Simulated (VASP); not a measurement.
The system is FeF3.

```
Fe F
1.0
     3.97616    0.00000    0.00000
     0.00000    3.97616    0.00000
     0.00000    0.00000    3.97616
Fe F
1 3
Direct
  0.00000 0.00000 0.00000
  0.50000 0.00000 0.00000
  0.00000 0.00000 0.50000
  0.00000 0.50000 0.00000
```

The cell comes from a database or a generator and needn't be the stable form of this composition.

Base run:

- Program: VASP 6.6.1
- Functional: r2SCAN
- Potentials or basis: VASP PAW PBE potentials, release 64 (Fe, F)
- Cutoff: 520 eV
- k mesh: 5 × 5 × 5
- Occupations: gaussian, width 0.05 eV
- Spin: collinear spin, ferromagnetic start
- Starting moments: [3.0, 0.0, 0.0, 0.0] μB
- Hubbard terms: Fe d U = 2 eV

Its results: pressure -9.0 GPa; site moments Fe +4.46; F +0.16 μB.

**Question.** The run is repeated on the same cell with these changes: fixed moment from none to 4 μB. What comes out?

**Answer.** Pressure -10.8 GPa; site moments Fe +3.86; F +0.04 μB.

Caveats: the PAW data sets were made with another functional, which shifts forces and pressure a little; a cell with one magnetic atom can't hold antiferromagnetic order, which such compounds often take; the total moment is fixed, so each spin has its own Fermi level (some runs).

Of two timed runs behind this (r2SCAN+U single point; inputs of 4 atoms), the shorter needed 63 s of wall time and the longer 65 s, on one MPI rank of Intel Xeon 6975P-C (Granite Rapids). Launch command: `mpirun -np 1 vasp_std > vasp.out`. The hosts were shared, so the times are rough.
